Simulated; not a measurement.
Computed with DFT PBE, scalar-relativistic, plane waves, PAW. Settings: cutoff 420 eV, Γ-centred meshes spaced at most about 0.3 Å⁻¹, and about 0.25 Å⁻¹ or finer for metals (2π included), Gaussian smearing. No spin polarisation in the final relaxations.

All energies are static (0 K, no zero-point motion).

Two forms of Al₃Cu₂ were relaxed alike.

A.

```
CELL_PARAMETERS angstrom
-1.39458 1.39458 9.25824
1.39458 -1.39458 9.25824
1.39458 1.39458 -9.25824
ATOMIC_POSITIONS crystal
Al 0.38473 0.38473 0.00000
Al 0.00000 0.00000 0.00000
Al 0.61527 0.61527 0.00000
Cu 0.79500 0.79500 0.00000
Cu 0.20500 0.20500 0.00000
```

B.

```
CELL_PARAMETERS angstrom
2.82698 0.00000 0.00000
-1.41349 2.44824 0.00000
0.00000 0.00000 20.80325
ATOMIC_POSITIONS crystal
Al 0.33333 0.66667 0.05565
Al 0.33333 0.66667 0.25000
Al 0.33333 0.66667 0.44435
Al 0.66667 0.33333 0.75000
Al 0.66667 0.33333 0.94435
Al 0.66667 0.33333 0.55565
Cu 0.33333 0.66667 0.65329
Cu 0.33333 0.66667 0.84671
Cu 0.66667 0.33333 0.15329
Cu 0.66667 0.33333 0.34671
```

Task: Which form is favoured at zero pressure, and by what margin per atom?

Result: A is lower, by 19 meV/atom. A has Al and Cu ordered on fcc sites, space group I4/mmm (No. 139), 14.4 Å³/atom and no gap on its mesh; B has Al and Cu ordered on hcp sites, space group P6_3/mmc (No. 194), 14.4 Å³/atom and no gap. In A, Al on a site of symmetry 4mm has 4 Cu at 2.58 Å, 8 Al at 2.79–2.91 Å and 1 Cu at 3.33 Å; around Al on a site of symmetry 4/mmm lie 12 Al at 2.79–2.91 Å; around Cu lie 4 Al at 2.58 Å, 4 Cu at 2.58 Å, 4 Cu at 2.79 Å and 1 Al at 3.33 Å. In B, around Al on a site of symmetry 3m lie 3 Cu at 2.61 Å and 9 Al at 2.83 Å; around Al on a site of symmetry -6m2 lie 6 Cu at 2.59 Å and 6 Al at 2.83 Å; Cu is surrounded by 6 Al at 2.59–2.61 Å and 6 Cu at 2.83 Å. Both come from invented guesses.

Cells relaxed within their symmetry can be saddle points.

Of two of the runs behind this (PBE cell relaxation; inputs of 5 to 10 atoms), the shorter took 3.2 min of wall time and the longer 8.1 min, on one thread of Intel Xeon Platinum 8259CL (Skylake/Cascade Lake). Launch command: `dft run input.yaml --threads 1 --pin off --max-ram 2560MiB --backend cpu --events-out ev --progress --plain --runs-dir out`. The hosts were shared, so the times are rough. The program was a development build.
